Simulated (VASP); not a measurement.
Here is a VASP 6.6.1 calculation.

INCAR

```
SYSTEM = DyN
ALGO = Normal
EDIFF = 1E-6
ENCUT = 520
GGA = CA
ISIF = 2
ISMEAR = 0
ISPIN = 2
LASPH = .True.
LCHARG = .False.
LDAU = .True.
LDAUJ = 0.9 0
LDAUL = 3 -1
LDAUPRINT = 1
LDAUTYPE = 1
LDAUU = 4 0
LMAXMIX = 6
LORBIT = 11
LREAL = .False.
LWAVE = .False.
MAGMOM = 5 0
NBANDS = 24
NELM = 150
PREC = Accurate
SIGMA = 0.05
```

KPOINTS

```
k-points
0
Gamma
  7 7 7
  0 0 0
```

File POSCAR:

```
DyN
1.0
    0.0000000000      2.4525005700      2.4525005700
    2.4525005700      0.0000000000      2.4525005700
    2.4525005700      2.4525005700      0.0000000000
Dy N
1 1
Direct
    0.5000000000      0.5000000000      0.5000000000
    0.0000000000      0.0000000000      0.0000000000
```

Potentials or basis: VASP PAW PBE potentials, release 64 (Dy, N).

Command:

```sh
$ cat potpaw_PBE.64/Dy/POTCAR potpaw_PBE.64/N/POTCAR > POTCAR
$ mpirun -np 1 vasp_std > vasp.out
```

What does it give for the band gap on the k mesh?

None (metal or under the smearing width).

What does it give for the site moments?

Dy +4.79; N +0.03 μB.

What does it give for the pressure?

-8.1 GPa.

Eigenvalues of the final occupation matrices:
| site | spin | trace | eigenvalues |
| --- | --- | --- | --- |
| site 1 f | 1 | 6.98 | 0.99 0.99 0.99 0.99 1.00 1.00 1.00 |
| site 1 f | 2 | 2.18 | 0.00 0.02 0.02 0.02 0.71 0.71 0.71 |

Caveat: the magnetic or orbital state may not be the lowest; the PAW data sets were made with another functional, which shifts forces and pressure a little; spin-orbit coupling is left out, which moves the levels of the heavy elements. The state reached can hang on the start; a lower one may exist.

The LDA+U single point behind this (2 atoms in its input) took 3.9 min of wall time on one MPI rank of AMD EPYC 7R13 (Zen 3). The host was shared, so the time is rough.
